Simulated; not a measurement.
Input

```yaml
crystal:
  lattice:
    - [5.3092750004, 0.0, 0.0]
    - [0.0, 5.3092750004, 0.0]
    - [0.0, 0.0, 5.3092750004]
  atoms:
    - { symbol: Ta, position: [0.0, 0.0, 1.0] }
    - { symbol: Ta, position: [0.5, 0.5, 0.5] }
    - { symbol: Ta, position: [0.25, 0.0, 0.5] }
    - { symbol: Ta, position: [0.75, 1.0, 0.5] }
    - { symbol: Ta, position: [0.5, 0.25, 1.0] }
    - { symbol: Ta, position: [0.5, 0.75, 1.0] }
    - { symbol: Ta, position: [1.0, 0.5, 0.25] }
    - { symbol: Ta, position: [1.0, 0.5, 0.75] }
hamiltonian:
  xc: pbe
  pseudopotentials:
    kind: paw
    paw:
      Ta: "pseudopotentials/Ta.paw"
basis:
  ecutwfc: 420
  fft_grid_basis: typed
kpoints:
  mp_grid: { grid: [7, 7, 7], shift: [0, 0, 0] }
magnetization:
  spin_polarized: false
scf:
  occupations: { method: fermi_dirac, width: 0.1 }
```

Output

```
Engine: dft, x86_64-unknown-linux-gnu
Pseudopotentials: kind: paw
Pseudopotential: Ta, paw, valence charge 13, recommended cutoff 420 eV (normal) 
Functional definition: PBE
  parameter kappa = 0.804
  parameter beta = 0.06672455060314922
  exchange = pbe_x(kappa = kappa, mu = beta*pi^2/3)
  correlation = pbe_c(beta = beta)
Crystal: 8 atoms, lattice volume = 149.660 Å³
Basis set: ecut = 420 eV, 2945 PW (Γ)
Bands: 63, of which v1, the nominal top of the filled ones, is band 52 counted from 1 (51 counted from 0)
Symmetry: 48 space group operations
Space group: Pm-3n (ITA 223), of the structure as read, at distance tolerance 5.3e-5 Å
k-points: 20 of 343
Non-local potential: Ta, projectors of the file, l = 0: 3, l = 1: 2, l = 2: 2, l = 3: 1
PAW form: soft (Blöchl's): semilocal exchange-correlation on the pseudo side does not see the compensation charge
PAW one-centre angular grid: Ta, 590 points (default); XC on 64 Gauss nodes
Initial density: superposition of atomic densities (neutral atoms: chi_scale 0, normalization atom), corrected by the library's trained network
Initial wavefunctions: pseudopotential atomic-orbital guess
Functional: x = pbe(κ = 0.804, μ = 0.2195149727645171), c = pbe(β = 0.06672455060314922)
SCF iter   1: F=—  HF=-79457.909486 eV  |F-HF|=—  |Δ(HF+E_count)|=         —  Δρ=4.60e-3  dr2=3.95e-2  ethr=1.77e-3  ⟨swp⟩=5.5  Hψ=4919  notcnv=0
SCF iter   2: F=—  HF=-79457.905324 eV  |F-HF|=—  |Δ(HF+E_count)|=   4.16e-3  Δρ=2.79e-3  dr2=1.39e-2  ethr=3.80e-5  ⟨swp⟩=1.6  Hψ=1501  notcnv=0
SCF iter   3: F=—  HF=-79457.903944 eV  |F-HF|=—  |Δ(HF+E_count)|=   1.38e-3  Δρ=2.53e-4  dr2=1.15e-4  ethr=1.33e-5  ⟨swp⟩=2.0  Hψ=1625  notcnv=0
SCF iter   4: F=—  HF=-79457.903940 eV  |F-HF|=—  |Δ(HF+E_count)|=   3.85e-6  Δρ=8.39e-5  dr2=1.01e-5  ethr=1.10e-7  ⟨swp⟩=2.0  Hψ=1729  notcnv=0
SCF iter   5: F=—  HF=-79457.903933 eV  |F-HF|=—  |Δ(HF+E_count)|=   7.71e-6  Δρ=1.11e-5  dr2=1.18e-7  ethr=9.72e-9  ⟨swp⟩=2.0  Hψ=2059  notcnv=0
SCF iter   6: F=-79457.903933 eV  HF=-79457.903933 eV  |F-HF|=1.08e-9  |Δ(HF+E_count)|=   7.54e-9  Δρ=2.26e-6  dr2=5.81e-9  ethr=9.62e-11  ⟨swp⟩=2.4  Hψ=2406  notcnv=0
SCF 1 converged in 6 iterations: F = -79457.903933 eV  dr2 = 5.81e-9
SCF converged after 6 iterations
Free energy (F): -79457.903933 eV
Harris-Foulkes:  -79457.903933 eV  (|F-HF|=1.08e-9)
Internal energy: -79457.636709 eV  (E = F + TS)
E sigma→0 (E₀):  -79457.770321 eV
Entropy (-TS):   -0.267224 eV (-33.403 meV/atom)
Fermi energy:    17.935096 eV
--- Per-component energies (eV) ---
  E_band       = -918.058342
  E_kinetic    = 2919.371813
  E_local      = -4595.162379  (includes V_loc(G=0)·N_el)
  E_nonlocal   = 115.111796
  E_hartree    = 1586.719936
  E_xc         = -1745.238875
  E_vxc        = -1629.037710  (∫ρ·V_xc dr)
  E_paw        = -67171.579832  (= ΣΔE_a)
  E_vpaw       = -901.782932  (= ΣTr[D̂ρ^β])
  E_aug_tail   = 0.001240  (compensation charges beyond the density's cutoff)
  E_ewald      = -10566.860408
  E_smearing   = -0.267224  (= −TS)
  E_closure    = 0.000000  (closes the sum)
  Σ components = -79457.903933   (vs F -79457.903933, Δ=0.00e0)
```

Time and hardware: the run behind this (8 atoms in its input) took 6.8 s of wall time on 2 threads (processor not recorded). The program was a development build.
